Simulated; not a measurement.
Geometry optimisation: input, command and trajectory.

```yaml
crystal:
  lattice:
    - [4.288208587, 0.0, 0.0]
    - [-2.1441042935, 3.7136975731, 0.0]
    - [0.0, 0.0, 10.5841388435]
  atoms:
    - { symbol: Cu, position: [0.0, 0.0, 0.0] }
    - { symbol: I, position: [0.0, 0.0, 0.25] }
    - { symbol: Cu, position: [0.3333333333, 0.6666666667, 0.3333333333] }
    - { symbol: I, position: [0.3333333333, 0.6666666667, 0.5833333333] }
    - { symbol: Cu, position: [0.6666666667, 0.3333333333, 0.6666666667] }
    - { symbol: I, position: [0.6666666667, 0.3333333333, 0.9166666667] }
basis:
  ecutwfc: 420
kpoints:
  mp_grid: { grid: [9, 9, 3] }
hamiltonian:
  xc: pbe
scf:
  occupations: { method: gaussian, width: 0.02 }
output:
  forces: true
  stress: true
  eigenvalues: true
  populations: true
relax:
  adjacent_minimum: "off"
  f_tol: 0.01
  max_steps: 45
  cell: { stress_tol: 0.05 }
```

```bash
dft run input.yaml --threads 2 --pin off --max-ram 4096MiB --backend cpu --events-out ev --progress --plain --runs-dir out
```

Method: DFT PBE, scalar-relativistic, plane waves, PAW.

Of 4 frames 4 are shown, positions in Å and forces in eV/Å; the SCF threshold varies from step to step. Steps run on the plane waves of an earlier cell, with a Pulay correction in the pressure. The basis is chosen afresh for the last frame, the zero of the energies, and can be on the way; energy and pressure step there, also at an unchanged geometry.

```xyz
6
Lattice="4.2882 0.0000 0.0000 -2.1441 3.7137 0.0000 0.0000 0.0000 10.5841" Properties=species:S:1:pos:R:3:forces:R:3 pbc="T T T" step=1 free_energy_over_end_meV_per_atom=0.22 pressure_GPa=-0.01
Cu    0.0000    0.0000    0.0000    0.0000    0.0000    0.0260
I     0.0000    0.0000    2.6460    0.0000    0.0000   -0.0260
Cu    0.0000    2.4758    3.5280    0.0000    0.0000    0.0260
I     0.0000    2.4758    6.1741    0.0000    0.0000   -0.0260
Cu    2.1441    1.2379    7.0561    0.0000    0.0000    0.0260
I     2.1441    1.2379    9.7021    0.0000    0.0000   -0.0260
6
Lattice="4.2978 0.0000 0.0000 -2.1489 3.7220 0.0000 0.0000 0.0000 10.5319" Properties=species:S:1:pos:R:3:forces:R:3 pbc="T T T" step=2 free_energy_over_end_meV_per_atom=0.00 pressure_GPa=0.00
Cu    0.0000    0.0000   -0.0020    0.0000    0.0000    0.0110
I     0.0000    0.0000    2.6349    0.0000    0.0000   -0.0100
Cu    0.0000    2.4813    3.5087    0.0000    0.0000    0.0110
I     0.0000    2.4813    6.1456    0.0000    0.0000   -0.0100
Cu    2.1489    1.2407    7.0193    0.0000    0.0000    0.0110
I     2.1489    1.2407    9.6562    0.0000    0.0000   -0.0100
6
Lattice="4.2990 0.0000 0.0000 -2.1495 3.7231 0.0000 0.0000 0.0000 10.5263" Properties=species:S:1:pos:R:3:forces:R:3 pbc="T T T" step=3 free_energy_over_end_meV_per_atom=-0.01 pressure_GPa=0.00
Cu    0.0000    0.0000   -0.0010    0.0000    0.0000    0.0030
I     0.0000    0.0000    2.6325    0.0000    0.0000   -0.0030
Cu    0.0000    2.4821    3.5078    0.0000    0.0000    0.0030
I     0.0000    2.4821    6.1413    0.0000    0.0000   -0.0030
Cu    2.1495    1.2410    7.0166    0.0000    0.0000    0.0030
I     2.1495    1.2410    9.6501    0.0000    0.0000   -0.0030
6
Lattice="4.2990 0.0000 0.0000 -2.1495 3.7231 0.0000 0.0000 0.0000 10.5263" Properties=species:S:1:pos:R:3:forces:R:3 pbc="T T T" step=4 free_energy_over_end_meV_per_atom=0.00 pressure_GPa=0.00
Cu    0.0000    0.0000   -0.0010    0.0000    0.0000    0.0030
I     0.0000    0.0000    2.6325    0.0000    0.0000   -0.0030
Cu    0.0000    2.4821    3.5078    0.0000    0.0000    0.0030
I     0.0000    2.4821    6.1413    0.0000    0.0000   -0.0030
Cu    2.1495    1.2410    7.0166    0.0000    0.0000    0.0030
I     2.1495    1.2410    9.6501    0.0000    0.0000   -0.0030
```

It took 33 s on 2 threads of AMD EPYC 9R45 (Zen 5) (shared host), peak memory 0.73 GiB.